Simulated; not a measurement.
The elements of this relaxed trial crystal are hidden behind letters.

```
lattice vectors (Å)
   4.4054    0.0000    0.0000
   0.0000    4.4054    0.0000
   0.0000    0.0000   12.4130
fractional positions
X 0.0000 0.0000 0.7505
X 0.5000 0.5000 0.5000
X 0.0000 0.0000 0.2495
Z 0.5000 0.5000 0.0000
Q 0.5000 0.0000 0.6253
Q 0.0000 0.5000 0.3747
Q 0.5000 0.0000 0.1247
Q 0.0000 0.5000 0.8753
```

All numbers below come from an electronic-structure code, DFT PBE, scalar-relativistic, plane waves, PAW. Settings of the last relaxation (8-atom cell): 420 eV, 6×6×4 k points, Gaussian smearing of 0.02 eV, no spin polarisation.

* Space group: P-4m2 (No. 115)
* Conventional cell: a = 4.405 Å, c = 12.413 Å
* Volume per atom: 30.11 Å³
* Density: 4.40 g/cm³
* Formation energy: −0.167 eV/atom
* Gap on the 6×6×4 mesh of the 8-atom cell: 0.74 eV

Energies are uncorrected and count from the elements' standard states at the same level.

Q: X is a p-block element of period 3, Z is a p-block element of period 4 and Q is a p-block element of period 5. Which elements are they?

A: X = Al, Z = Ga, Q = Sb, so the formula is Al3GaSb4. Density times volume gives a mean mass of 4.40 × 30.11/1.6605 = 79.8 u per atom, and this set has 79.7 u. Al on a site of symmetry 2mm has 4 Sb at 2.69–2.70 Å; Ga is surrounded by 4 Sb at 2.69 Å; Sb on its first site has 4 Al at 2.70 Å; 2 more sites not described. Other sets within the hints have nearly the same mass, so mass alone doesn't settle it; this one was computed.

These runs have no spin–orbit coupling, which can matter for Sb. Kohn–Sham gaps at this level usually fall short of measured ones. The missing spin–orbit coupling can work the other way here. Symmetry constrained the relaxation, so the result can be a saddle point.

Wall-clock times with 8 atoms in the input, where recorded: PBE single point, 15 s; PBE cell relaxation (2 runs), 2.1 to 3.5 min each. They ran on one thread of Intel Xeon at 2.5 GHz (Skylake/Cascade Lake). Launch command: `dft run input.yaml --threads 1 --pin off --max-ram 2560MiB --backend cpu --events-out ev --progress --plain --runs-dir out`. This isn't a like-for-like benchmark. The hosts were shared, and the program was a development build.
